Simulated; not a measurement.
# BeS: the cell at several levels of theory

The task here is to estimate one member of a computed series from the others.

The runs shown are made with an electronic-structure code. PAW datasets, plane waves, zero pressure. Spin-unpolarised throughout. Whether this structure exists isn't addressed.

**The structure to begin with**

In-plane lattice: a = 3.128 Å, b = 3.128 Å, γ = 120.0°; thickness between the outer nuclei 0.40 Å. Be has 3 S at 1.85 Å; S has 3 Be at 1.85 Å.

As a file:

```cif
data_structure
_symmetry_space_group_name_H-M 'P 1'
_symmetry_Int_Tables_number 1
_cell_length_a 3.1275
_cell_length_b 3.1275
_cell_length_c 16.0000
_cell_angle_alpha 90.000
_cell_angle_beta 90.000
_cell_angle_gamma 120.000
_cell_volume 135.54
loop_
_atom_site_label
_atom_site_type_symbol
_atom_site_fract_x
_atom_site_fract_y
_atom_site_fract_z
_atom_site_occupancy
Be1 Be 0.33333 0.66667 0.50000 1
S1 S 0.66667 0.33333 0.52500 1
```
Two periodic directions, a and b.

The first run:

File input.yaml:

```yaml
crystal:
  lattice:
    - [3.1275315634, 0.0, 0.0]
    - [-1.5637657817, 2.708521785, 0.0]
    - [0.0, 0.0, 16.0]
  atoms:
    - { symbol: Be, position: [0.3333333333, 0.6666666667, 0.5] }
    - { symbol: S, position: [0.6666666667, 0.3333333333, 0.525] }
  periodic: [true, true, false]
kpoints:
  mp_grid: { grid: [12, 12, 1] }
hamiltonian:
  xc: pbe
scf:
  occupations: { method: fermi_dirac, width: 0.02 }
relax:
  f_tol: 0.005
  cell: {}
```

Among the steps run: PBE: cell and atoms; r2SCAN: cell and atoms; Relaxing with PBEsol; Relaxing with LDA; Relaxing with HSE06.

One table of the session follows, with a row left open; its other results are not shown here.

It belongs to the step «The cells side by side». 

```
 level  a (Å)  area (Å²/atom)
   PBE  3.453           5.164
r2SCAN      ?               ?
PBEsol  3.437           5.116
   LDA  3.408           5.028
 HSE06  3.442           5.129
```

Estimate the missing values for r2SCAN.

As computed: a (Å): 3.449; area (Å²/atom): 5.150. In the column «a (Å)» it lies between HSE06 (3.442) and PBE (3.453).

In words: From the start to the first minimum the area moved by +21.9 %. LDA gives the smallest cell and PBE the largest; they differ by 2.7 % in area, a mean of 1.3 % in length. The meshes differ: PBE 12×12×1, r2SCAN 12×12×1, PBEsol 12×12×1, LDA 12×12×1, HSE06 6×6×1.

To keep in mind: Warnings in the runs' records: band table not solved further, structure snapped to symmetry, slab cell height set, xc potential rough in thin density.

Wall time of the runs with 2 atoms in the input: r2SCAN relaxation, 17 s; PBEsol relaxation, 18 s; LDA relaxation, 27 s; PBE relaxation, 28 s; HSE06 relaxation, 78 s. They ran on one NVIDIA H100 GPU, with 2 threads of AMD EPYC 7R13 (Zen 3). The times give a sense of scale, and aren't a controlled comparison. The hosts were shared with other jobs. The program was a development build.
